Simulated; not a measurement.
# LaAs (zincblende): a single-point run

The task is a single-point run on LaAs (zincblende). The structure is shown as the input types it.

Program: an electronic-structure code. Level of theory: DFT PBE, scalar-relativistic, plane waves, PAW. These are calculated values, not measurements.

3 further runs of the same task are left out: 2 that didn't finish, 1 set aside as unsound or not needed.

## Step 1: The system as given

The structure is cubic, space group F-43m (No. 216). Conventional cell: a = 6.808 Å, b = 6.808 Å, c = 6.808 Å, α = 90.00°, β = 90.00°, γ = 90.00°. La (site symmetry -43m) is surrounded by 4 As at 2.95 Å. As (site symmetry -43m) has 4 La at 2.95 Å as nearest neighbours.

As a file:

```xyz
2
Lattice="0.0000 3.4042 3.4042 3.4042 0.0000 3.4042 3.4042 3.4042 0.0000" Properties=species:S:1:pos:R:3 pbc="T T T"
La    0.0000    0.0000    0.0000
As    1.7021    1.7021    1.7021
```

## Step 2: The run

input.yaml

```yaml
crystal:
  lattice:
    - [0.0, 3.4041652813, 3.4041652813]
    - [3.4041652813, 0.0, 3.4041652813]
    - [3.4041652813, 3.4041652813, 0.0]
  atoms:
    - { symbol: La, position: [0.0, 0.0, 0.0] }
    - { symbol: As, position: [0.25, 0.25, 0.25] }
basis:
  ecutwfc: 420
  ecutrho_ratio: 4
kpoints:
  mp_grid: { grid: [10, 10, 10] }
hamiltonian:
  xc: pbe
scf:
  occupations: { method: methfessel_paxton, width: 1.0 }
  max_iter: 60
output:
  forces: true
  stress: true
```

Started as:

```bash
$ dft run input.yaml --threads 2 --pin off --max-ram 2662MiB --backend cpu --events-out ev --progress --plain --runs-dir out
```

Q: Will this input give a usable result? If not, why, and what should change?

The program finished normally. That alone doesn't make the input a sound one.

The suspect setting: scf.occupations.method is methfessel_paxton; scf.occupations.width is 1.0. The width is far wider than usual, so occupations near the Fermi level are blurred and the entropy term grows.

The test: set scf.occupations.method to gaussian and scf.occupations.width to 0.05.

Timing: of two timed runs behind this (inputs of 2 atoms), the shorter needed 2.9 s of wall time and the longer 5.6 s, on 2 threads of Arm Neoverse V2. For example: PBE single point, 2.9 s. The hosts were shared, and the program was a development build.
